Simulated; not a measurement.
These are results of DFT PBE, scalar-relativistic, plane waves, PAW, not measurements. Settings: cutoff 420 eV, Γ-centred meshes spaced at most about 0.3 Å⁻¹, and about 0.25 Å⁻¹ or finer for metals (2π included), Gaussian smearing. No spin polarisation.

Temperature and zero-point effects are left out.

Two forms of Nb₂GaP₃ were relaxed alike.

A.

```
Nb Ga P
1.0
     6.50660    0.00000    0.00000
    -3.25330    5.63488    0.00000
     0.00000    0.00000    3.28892
Nb Ga P
2 1 3
Cartesian
  0.0000 3.7566 1.6445
  3.2533 1.8783 1.6445
  0.0000 0.0000 1.6445
  -1.6267 2.8174 0.0000
  3.2533 0.0000 0.0000
  1.6267 2.8174 0.0000
```

B.

```
Nb Ga P
1.0
     3.56788    0.00000    0.00000
    -1.78394    3.08987    0.00000
     0.00000    0.00000    9.27493
Nb Ga P
2 1 3
Direct
  0.33333 0.66667 0.64333
  0.66667 0.33333 0.35667
  0.00000 0.00000 0.00000
  0.00000 0.00000 0.50000
  0.33333 0.66667 0.17647
  0.66667 0.33333 0.82353
```

Question: Which would you expect to be lower, and how large is the difference?

Answer: B is lower, by 0.34 eV/atom. A has space group P6/mmm (No. 191), 20.1 Å³/atom and no gap on its mesh; B has Nb and Ga ordered on rock salt sites, space group P-3m1 (No. 164), 17.0 Å³/atom and no gap. Counting P atoms around Ga and Nb (those within 1.25 times the shortest such distance or 1.15 times the sum of covalent radii; the shortest distance is added where it is long for a bond), A has Nb 6, Ga 12 from 3.6 Å and B has Nb 6, Ga 6. The denser one is the lower, and pressure would at first widen the difference. In A, Nb is surrounded by 6 P at 2.50 Å, 2 Nb at 3.29 Å, 3 Ga at 3.76 Å and 3 Nb at 3.76 Å; around Ga lie 2 Ga at 3.29 Å, 12 P at 3.65 Å and 6 Nb at 3.76 Å; P is surrounded by 4 Nb at 2.50 Å, 6 P at 3.25–3.29 Å and 4 Ga at 3.65 Å. In B, Nb has 3 P at 2.45 Å and 3 P at 2.65 Å; Ga is surrounded by 6 P at 2.63 Å; P on a site of symmetry -3m is surrounded by 6 Nb at 2.45 Å; 1 more site not described. Both come from invented guesses.

Cells relaxed within their symmetry can be saddle points.
